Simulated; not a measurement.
# TiS (P-6m2): a series of runs

One crystal, TiS, is run at these levels: r2SCAN; tasks: single point.

Program: an electronic-structure code. These are calculated values, not measurements. Logs are shortened: lines on timing, memory, paths and dates and some standing lists are left out, and cuts for length are marked.

**1. Starting point**

It takes space group P-6m2 (No. 187, hexagonal). Conventional cell: a = 3.609 Å, b = 3.609 Å, c = 3.522 Å, α = 90.00°, β = 90.00°, γ = 120.00°. Around Ti (site symmetry -6m2) lie 6 S at 2.73 Å. Around S (site symmetry -6m2) lie 6 Ti at 2.73 Å.

The cell comes from a database or a generator and needn't be the stable form of this composition.

**2. Single point, r2SCAN, collinear spin, ferromagnetic start**

Input file input.yaml:

```yaml
crystal:
  lattice:
    - [3.60865777, 0.0, 0.0]
    - [-1.80432888, 3.1251893, 0.0]
    - [0.0, 0.0, 3.52187119]
  atoms:
    - { symbol: Ti, position: [0.0, 0.0, 0.0], spin: 1.0 }
    - { symbol: S, position: [0.6666666667, 0.3333333333, 0.5] }
hamiltonian:
  xc: r2scan
  pseudopotentials: { kind: paw }
magnetization:
  spin_polarized: true
kpoints:
  mp_grid: { grid: [6, 6, 5] }
scf:
  occupations: { method: gaussian, width: 0.05 }
output:
  forces: true
  stress: true
  eigenvalues: true
  write_density: true
  write_potential: true
  elf: true
  volumetric_format: npy
```

Potentials or basis: built-in PAW.

The run is started by

```sh
$ dft run input.yaml --threads 2 --pin off --max-ram 5632MiB --backend cpu --events-out ev --progress --plain --runs-dir out
```

Standard output:

```text
Warning: RAYON_NUM_THREADS=2 ignored (pool sized by the plan → 2); use --threads N
Engine: dft, x86_64-unknown-linux-gnu
Pseudopotentials: kind: paw
Pseudopotential: Ti, paw, valence charge 12, recommended cutoff 500 eV (meta_gga), Ti.paw
Pseudopotential: S, paw, valence charge 6, recommended cutoff 500 eV (meta_gga), S.paw
Functional definition: r2SCAN
  parameter k0 = 0.174
  parameter k1 = 0.065
  parameter a1 = 4.9479
  exchange = r2scan_x(k0 = k0, k1 = k1, a1 = a1)
  correlation = r2scan_c
Crystal: 2 atoms, lattice volume = 39.719 Å³
Basis set: ecut = 500 eV, 1033 PW (Γ), exchange–correlation on 108×108×108 points (64 copies of the dense FFT grid, shifted against one another)
Bands: 14, of which v1, the nominal top of the filled ones, is band 9 counted from 1 (8 counted from 0)
Symmetry: 12 space group operations
Space group: P-6m2 (ITA 187), of the structure as read, at distance tolerance 3.4e-5 Å
Magnetic group: BNS 187.209 (UNI 1439), of the structure as read, at distance tolerance 3.4e-5 Å
k-points: 21 of 180 (time reversal used)
Non-local potential: Ti, projectors of the file, l = 0: 3, l = 1: 2, l = 2: 3, l = 3: 1
Non-local potential: S, projectors of the file, l = 0: 2, l = 1: 2, l = 2: 2
PAW form: soft (Blöchl's): semilocal exchange-correlation on the pseudo side does not see the compensation charge
PAW frozen core: Ti, regenerated for the run's functional (the file was generated under x = pbe(κ = 0.804, μ = 0.2195149727645171), c = pbe(β = 0.06672455060314922))
PAW frozen core: S, regenerated for the run's functional (the file was generated under x = pbe(κ = 0.804, μ = 0.2195149727645171), c = pbe(β = 0.06672455060314922))
PAW one-centre angular grid: Ti, 590 points (default); XC on 160 Gauss nodes
PAW one-centre angular grid: S, 302 points (default); XC on 160 Gauss nodes
Initial density: superposition of atomic densities (chi_scale 0.1, normalization cell, long waves kept (reshape's long-wave potential 0.00 eV rms))
Starting moments: Σ|m| = 1 μB on 1 of 2 sites
Initial wavefunctions: pseudopotential atomic-orbital guess
Functional: x = r2scan, c = r2scan; τ floored in thin density (d = 2e-4 eV/Å³)
iter 1 solved again at ethr=1.45e-3 eV; its pass at ethr=3.10e-3 eV (dr2=2.61e-1 eV) is discarded
SCF iter   1: F=—  HF=-3412.241918 eV  |F-HF|=—  |Δ(HF+E_count)|=         —  Δρ=1.73e-2 (↑1.68e-2 ↓1.73e-2)  dr2=2.43e-1  dr2_τ=3.64e-3  dr2_m=3.88e-2  M=0.641 μB ∫|m|=0.807 μB  β_m=0.84  ethr=1.45e-3  ⟨swp⟩=2.0  Hψ=4295  notcnv=0
Mixer restart at iter 1: flushing history
preconditioner: auto → none  [metal: Δε(μ)=0.030 eV  Ē_g=7.622 eV  σ=0.050 eV  W_gap=0.32  n_scr=8 (ndim 8)  ℏωp=18.6 eV  f_vac=0.000  D(μ)=3.84/eV (n_scr^D=58)  sad-step TF]
SCF iter   2: F=—  HF=-3412.748284 eV  |F-HF|=—  |Δ(HF+E_count)|=         —  Δρ=3.11e-2 (↑3.11e-2 ↓2.80e-2)  dr2=1.01e-1  dr2_τ=1.42e-2  dr2_m=2.71e-1  M=0.000 μB ∫|m|=0.088 μB  β_m=1.00  ethr=1.35e-3  ⟨swp⟩=2.0  Hψ=958  notcnv=0  defer=1
Mixer restart at iter 2: flushing history
SCF iter   3: F=—  HF=-3412.577889 eV  |F-HF|=—  |Δ(HF+E_count)|=   1.70e-1  Δρ=6.53e-3 (↑5.16e-3 ↓6.53e-3)  dr2=6.10e-2  dr2_τ=5.80e-4  dr2_m=4.78e-4  M=0.000 μB ∫|m|=0.033 μB  β_m=0.30  ethr=2.78e-4  ⟨swp⟩=2.4  Hψ=1409  notcnv=0  defer=27
SCF iter   4: F=—  HF=-3412.573127 eV  |F-HF|=—  |Δ(HF+E_count)|=   4.76e-3  Δρ=1.85e-3 (↑1.79e-3 ↓1.85e-3)  dr2=5.01e-3  dr2_τ=1.58e-4  dr2_m=3.28e-4  M=0.000 μB ∫|m|=0.026 μB  β_m=0.30  ethr=2.78e-4  ⟨swp⟩=3.0  Hψ=1194  notcnv=0  defer=36  κ⁻¹=1.0e0(r=1)
SCF iter   5: F=—  HF=-3412.573673 eV  |F-HF|=—  |Δ(HF+E_count)|=   5.46e-4  Δρ=1.00e-3 (↑1.00e-3 ↓9.22e-4)  dr2=8.58e-4  dr2_τ=7.69e-6  dr2_m=1.87e-4  M=0.000 μB ∫|m|=0.020 μB  β_m=0.30  ethr=2.79e-5  ⟨swp⟩=3.0  Hψ=1074  notcnv=0  defer=35  κ⁻¹=3.5e-2(r=2)
SCF iter   6: F=—  HF=-3412.574317 eV  |F-HF|=—  |Δ(HF+E_count)|=   6.44e-4  Δρ=5.22e-4 (↑5.11e-4 ↓5.22e-4)  dr2=5.45e-5  dr2_τ=1.50e-6  dr2_m=7.92e-5  M=0.000 μB ∫|m|=0.014 μB  β_m=0.30  ethr=4.77e-6  ⟨swp⟩=2.4  Hψ=860  notcnv=0  defer=35  κ⁻¹=1.7e-3(r=3)
SCF iter   7: F=—  HF=-3412.574523 eV  |F-HF|=—  |Δ(HF+E_count)|=   2.05e-4  Δρ=3.59e-4 (↑3.49e-4 ↓3.59e-4)  dr2=1.59e-5  dr2_τ=6.64e-7  dr2_m=3.90e-5  M=0.000 μB ∫|m|=0.010 μB  β_m=0.30  ethr=3.03e-7  ⟨swp⟩=2.2  Hψ=875  notcnv=0  defer=35  κ⁻¹=2.9e-4(r=4)
SCF iter   8: F=—  HF=-3412.574658 eV  |F-HF|=—  |Δ(HF+E_count)|=   1.35e-4  Δρ=1.13e-4 (↑1.01e-4 ↓1.13e-4)  dr2=1.68e-6  dr2_τ=4.91e-8  dr2_m=3.70e-6  M=0.000 μB ∫|m|=0.004 μB  β_m=0.30  ethr=8.86e-8  ⟨swp⟩=2.4  Hψ=989  notcnv=0  defer=35  κ⁻¹=5.8e-6(r=5)
SCF iter   9: F=—  HF=-3412.574664 eV  |F-HF|=—  |Δ(HF+E_count)|=   6.51e-6  Δρ=5.06e-5 (↑4.91e-5 ↓5.06e-5)  dr2=6.28e-7  dr2_τ=2.77e-8  dr2_m=7.95e-7  M=0.000 μB ∫|m|=0.002 μB  β_m=0.30  ethr=9.33e-9  ⟨swp⟩=2.0  Hψ=969  notcnv=0  defer=35  κ⁻¹=1.0e-6(r=6)
SCF iter  10: F=—  HF=-3412.574666 eV  |F-HF|=—  |Δ(HF+E_count)|=   1.81e-6  Δρ=3.43e-5 (↑3.43e-5 ↓2.41e-5)  dr2=1.42e-7  dr2_τ=9.92e-9  dr2_m=2.55e-7  M=0.000 μB ∫|m|=0.001 μB  β_m=0.30  ethr=3.49e-9  ⟨swp⟩=2.0  Hψ=970  notcnv=0  defer=35  κ⁻¹=5.5e-7(r=7)
SCF iter  11: F=—  HF=-3412.574667 eV  |F-HF|=—  |Δ(HF+E_count)|=   7.99e-7  Δρ=1.12e-5 (↑7.95e-6 ↓1.12e-5)  dr2=1.70e-8  dr2_τ=8.90e-10  dr2_m=2.68e-8  M=0.000 μB ∫|m|=0.000 μB  β_m=0.30  ethr=7.90e-10  ⟨swp⟩=2.1  Hψ=972  notcnv=0  defer=35  κ⁻¹=1.6e-7(r=8)
SCF iter  12: F=—  HF=-3412.574667 eV  |F-HF|=—  |Δ(HF+E_count)|=   2.19e-8  Δρ=6.79e-6 (↑5.90e-6 ↓6.79e-6)  dr2=4.99e-9  dr2_τ=2.64e-10  dr2_m=1.27e-8  M=-0.000 μB ∫|m|=0.000 μB  β_m=0.30  ethr=9.46e-11  ⟨swp⟩=2.0  Hψ=964  notcnv=0  defer=35  κ⁻¹=8.5e-7(r=8)
SCF iter  13: F=—  HF=-3412.574667 eV  |F-HF|=—  |Δ(HF+E_count)|=   3.38e-8  Δρ=1.29e-6 (↑1.29e-6 ↓9.75e-7)  dr2=3.18e-10  dr2_τ=1.23e-11  dr2_m=3.37e-10  M=-0.000 μB ∫|m|=0.000 μB  β_m=0.30  ethr=2.77e-11  ⟨swp⟩=2.0  Hψ=970  notcnv=0  defer=35  κ⁻¹=6.7e-8(r=8)
SCF iter  14: F=—  HF=-3412.574667 eV  |F-HF|=—  |Δ(HF+E_count)|=   2.15e-9  Δρ=7.35e-7 (↑7.35e-7 ↓6.63e-7)  dr2=1.09e-10  dr2_τ=5.83e-12  dr2_m=1.18e-10  M=-0.000 μB ∫|m|=0.000 μB  β_m=0.30  ethr=1.77e-12  ⟨swp⟩=2.0  Hψ=924  notcnv=0  defer=35  κ⁻¹=7.0e-7(r=8)
SCF iter  15: F=-3412.574667 eV  HF=-3412.574667 eV  |F-HF|=1.07e-10  |Δ(HF+E_count)|=   1.89e-9  Δρ=2.53e-7 (↑2.53e-7 ↓2.10e-7)  dr2=9.50e-12  dr2_τ=5.33e-13  dr2_m=1.37e-11  M=-0.000 μB ∫|m|=0.000 μB  ethr=1.00e-12  ⟨swp⟩=7.8  Hψ=3120  notcnv=0
SCF 1 converged in 15 iterations: F = -3412.574667 eV  dr2 = 9.50e-12
WARN: the starting moments were not kept: the SCF closed with an absolute magnetisation of 1.1e-5 μB, where they sum to 1 μB in size (1 site). That is at most 0.1 of that sum. Measured as dr2_m measures the in/out step, that magnetisation stands 2.3e-11 eV from none, at or under the dr2_threshold of 1.0e-7 eV: it is no larger than a step whose dr2_m would equal this threshold. The system may hold no moment; this SCF shows only that its start led to no more than that. To try another start: raise the starting moments (crystal.atoms[].spin, magnetization.per_species, magnetization.initial_magnetization, or on a non-collinear deck that types none of these the spinor_matrix: blocks that start its atoms; where the total moment is fixed, keep their sum and leave initial_magnetization as it is; typed ones take the place of any that the run laid by itself, positive ones on a crystal's lanthanoids without a Hubbard term where scf.initial_density.shell_occupations: [] is typed) or, if the notice of its spin-set hold's release reads "site moments contracting" or "site moments show no strong build", lengthen the hold (scf.mixing.spin_hold: { on: { confirm: 4 } }). Each may lead to a state that holds a moment. A second SCF, from the converged charge density, with the starting moments and any scf.initial_density.shell_occupations laid on it anew, would have followed, and was not run: the deck does not ask for one (magnetization.retry_lost_moments is false, the default). To let it run, set magnetization.retry_lost_moments: true and run the deck again, where that key's refused combinations let it; where memory then withholds it, that run's warning says so.
this state was not tested for a lower state beside it, because the mixer in use, unlike msr1, does not test its closes by its own steps (another_mixer; see scf.mixing.algorithm and scf.lower_state_search)
SCF converged after 15 iterations
Magnetization: -0.0000 μB (9.0000 up, 9.0000 down)
Absolute magnetization: 0.0000 μB (∫|ρ↑−ρ↓|, with the PAW one-centre terms)
Spin contamination: 0.0000 ħ² per cell (⟨S²⟩ above its minimum at these occupations)
Per-site moments (μB) at R_I (Å): [(-3.417732228464773e-6, 1.1252783616936988), (1.1071388558265637e-6, 1.1252783616936988)]
Free energy (F): -3412.574667 eV
Harris-Foulkes:  -3412.574667 eV  (|F-HF|=1.07e-10)
Internal energy: -3412.574659 eV  (E = F + TS)
E sigma→0 (E₀):  -3412.574663 eV
Entropy (-TS):   -0.000008 eV (-0.004 meV/atom)
Fermi energy:    9.588772 eV
--- Per-component energies (eV) ---
  E_band       = -218.794224
  E_kinetic    = 371.897442
  E_local      = -1108.860538  (includes V_loc(G=0)·N_el)
  E_nonlocal   = 36.236881
  E_hartree    = 438.501619
  E_xc         = -182.437809
  E_vxc        = -223.941467  (∫ρ·V_xc dr)
  E_paw        = -1665.801554  (= ΣΔE_a)
  E_vpaw       = -184.469776  (= ΣTr[D̂ρ^β])
  E_aug_tail   = 0.000092  (compensation charges beyond the density's cutoff)
  E_vtau       = 13.339921  (kinetic-family band-sum trace: ∫τ·v_τ [+ j·A + Jᵃ·Aᵃ] dr)
  E_ewald      = -1301.747568
  E_core_change = -0.363224  (= ΣΔE_core)
  E_smearing   = -0.000008  (= −TS)
  E_closure    = 0.000000  (closes the sum)
  Σ components = -3412.574667   (vs F -3412.574667, Δ=0.00e0)
--- Forces (eV/Å), atoms counted from 1 ---
  atom   1  Ti     0.00000000    -0.00000000     0.00000000
  atom   2  S      0.00000000    -0.00000000     0.00000000
  max |Σ_I F_I| component: 5.78e-17 eV/Å
--- Stress (GPa, compression-positive) ---
      -21.442463      -0.000000      -0.000000
       -0.000000     -21.442463      -0.000000
       -0.000000      -0.000000     -25.805938
  P = ⅓ Tr σ = -22.8970 GPa (-228.970 kbar)
--- Band table (eV; the first three rows and the last of 42) ---
  k-point 0 ↑: bands = ["-50.8574", "-26.0685", "-25.9572", "-25.9572", "-5.5431", "6.4625", "6.4625", "6.5925", "8.0043", "10.4479", "10.4479", "11.0950", "11.0950", "11.5064"]
  k-point 1 ↑: bands = ["-50.8561", "-26.0885", "-25.9555", "-25.9555", "-5.2882", "4.6845", "6.6135", "6.6135", "9.1541", "9.8424", "9.8424", "11.3285", "11.3285", "12.6205"]
  k-point 2 ↑: bands = ["-50.8541", "-26.1209", "-25.9526", "-25.9526", "-4.8047", "2.8656", "6.8583", "6.8583", "9.4756", "9.4756", "10.2334", "10.9733", "10.9733", "14.2904"]
  k-point 20 ↓: bands = ["-50.8487", "-26.1069", "-25.9949", "-25.9916", "-4.0797", "4.1857", "4.2782", "4.8862", "9.3444", "10.6056", "10.8799", "11.5236", "11.7789", "13.5422"]
```

Run time: 25 s. Hardware: 2 threads of Intel Xeon at 2.50GHz (Skylake/Cascade Lake), shared host; peak memory 0.45 GiB.

Results:

| Item | Value |
| --- | --- |
| Free energy | -3412.5747 eV |
| Pressure | -22.9 GPa |
| Net moment | 0.00 μB per cell |
| Absolute moment | 0.00 μB per cell |

Levels at points of the mesh, in eV from the Fermi level:
Spin up:
```
            k point  band 6  band 7  band 8  band 9  band 10  band 11  band 12  band 13
 (0.00, 0.00, 0.00)   -3.13   -3.13   -3.00   -1.58     0.86     0.86     1.51     1.51
(0.00, -0.50, 0.00)   -6.50   -3.45   -3.22   -1.29     0.58     1.16     1.25     2.11
```
Spin down:
```csv
k point,band 7,band 8,band 9,band 10,band 11,band 12
"(0.00, 0.00, 0.00)",-3.13,-3.00,-1.58,0.86,0.86,1.51
"(0.00, -0.50, 0.00)",-3.45,-3.22,-1.29,0.58,1.16,1.25
```

Caveat: the magnetic or orbital state may not be the lowest; so large a pressure means that the cell lies far from this level's equilibrium, or that cutoff or potentials fall short; the PAW data sets come from PBE, with cores solved anew for the run's functional, which leaves a small shift of forces and pressure; the starting moments weren't kept.

**3. Single point, r2SCAN, collinear spin, random start**

input.yaml: that of step 2 with these lines changed.

```diff
@@ -6,3 +6,3 @@
   atoms:
-    - { symbol: Ti, position: [0.0, 0.0, 0.0], spin: 1.0 }
+    - { symbol: Ti, position: [0.0, 0.0, 0.0], spin: -0.65 }
     - { symbol: S, position: [0.6666666667, 0.3333333333, 0.5] }
```

Potentials or basis: built-in PAW.

The run is started by

```sh
$ dft run input.yaml --threads 2 --pin off --max-ram 5632MiB --backend cpu --events-out ev --progress --plain --runs-dir out
```

Standard output:

```text
Warning: RAYON_NUM_THREADS=2 ignored (pool sized by the plan → 2); use --threads N
[... 10 set-up lines as earlier in the session ...]
Crystal: 2 atoms, lattice volume = 39.719 Å³
Basis set: ecut = 500 eV, 1033 PW (Γ), exchange–correlation on 108×108×108 points (64 copies of the dense FFT grid, shifted against one another)
Bands: 14, of which v1, the nominal top of the filled ones, is band 9 counted from 1 (8 counted from 0)
[... 52 lines left out ...]
  E_local      = -1108.860515  (includes V_loc(G=0)·N_el)
  E_nonlocal   = 36.236876
  E_hartree    = 438.501601
  E_xc         = -182.437810
  E_vxc        = -223.941467  (∫ρ·V_xc dr)
  E_paw        = -1665.801550  (= ΣΔE_a)
  E_vpaw       = -184.469768  (= ΣTr[D̂ρ^β])
  E_aug_tail   = 0.000092  (compensation charges beyond the density's cutoff)
  E_vtau       = 13.339921  (kinetic-family band-sum trace: ∫τ·v_τ [+ j·A + Jᵃ·Aᵃ] dr)
  E_ewald      = -1301.747568
  E_core_change = -0.363224  (= ΣΔE_core)
  E_smearing   = -0.000008  (= −TS)
  E_closure    = 0.000000  (closes the sum)
  Σ components = -3412.574667   (vs F -3412.574667, Δ=0.00e0)
--- Forces (eV/Å), atoms counted from 1 ---
  atom   1  Ti     0.00000000    -0.00000000     0.00000000
  atom   2  S      0.00000000    -0.00000000     0.00000000
  max |Σ_I F_I| component: 4.39e-17 eV/Å
--- Stress (GPa, compression-positive) ---
      -21.442463      -0.000000      -0.000000
       -0.000000     -21.442463      -0.000000
       -0.000000      -0.000000     -25.805942
  P = ⅓ Tr σ = -22.8970 GPa (-228.970 kbar)
--- Band table (eV; the first three rows and the last of 42) ---
  k-point 0 ↑: bands = ["-50.8574", "-26.0685", "-25.9572", "-25.9572", "-5.5431", "6.4625", "6.4625", "6.5925", "8.0043", "10.4479", "10.4479", "11.0950", "11.0950", "11.5064"]
  k-point 1 ↑: bands = ["-50.8561", "-26.0885", "-25.9555", "-25.9555", "-5.2882", "4.6845", "6.6135", "6.6135", "9.1541", "9.8424", "9.8424", "11.3285", "11.3285", "12.6205"]
  k-point 2 ↑: bands = ["-50.8541", "-26.1209", "-25.9526", "-25.9526", "-4.8047", "2.8656", "6.8583", "6.8583", "9.4756", "9.4756", "10.2334", "10.9733", "10.9733", "14.2904"]
  k-point 20 ↓: bands = ["-50.8487", "-26.1069", "-25.9949", "-25.9915", "-4.0797", "4.1857", "4.2782", "4.8862", "9.3444", "10.6056", "10.8799", "11.5236", "11.7789", "13.5422"]
```

It took 23 s on 2 threads of Intel Xeon at 2.50GHz (Skylake/Cascade Lake), shared host; peak memory 0.44 GiB.

What came out:

```yaml
Free_energy: -3412.5747 eV
Pressure: -22.9 GPa
Net_moment: 0.00 μB per cell
Absolute_moment: 0.00 μB per cell
```

Levels at points of the mesh, in eV from the Fermi level:
Spin up:
| k point | band 6 | band 7 | band 8 | band 9 | band 10 | band 11 | band 12 | band 13 |
| --- | --- | --- | --- | --- | --- | --- | --- | --- |
| (0.00, 0.00, 0.00) | -3.13 | -3.13 | -3.00 | -1.58 | 0.86 | 0.86 | 1.51 | 1.51 |
| (0.00, -0.50, 0.00) | -6.50 | -3.45 | -3.22 | -1.29 | 0.58 | 1.16 | 1.25 | 2.11 |
Spin down:
| k point | band 5 | band 6 | band 7 | band 8 | band 9 | band 10 | band 11 | band 12 | band 13 | band 14 |
| --- | --- | --- | --- | --- | --- | --- | --- | --- | --- | --- |
| (0.00, 0.00, 0.00) | -15.13 | -3.13 | -3.13 | -3.00 | -1.58 | 0.86 | 0.86 | 1.51 | 1.51 | 1.92 |
| (0.00, -0.50, 0.00) | -14.13 | -6.50 | -3.45 | -3.22 | -1.29 | 0.58 | 1.16 | 1.25 | 2.11 | 3.92 |

Caveat: the magnetic or orbital state may not be the lowest; so large a pressure means that the cell lies far from this level's equilibrium, or that cutoff or potentials fall short; the PAW data sets come from PBE, with cores solved anew for the run's functional, which leaves a small shift of forces and pressure; the starting moments weren't kept.
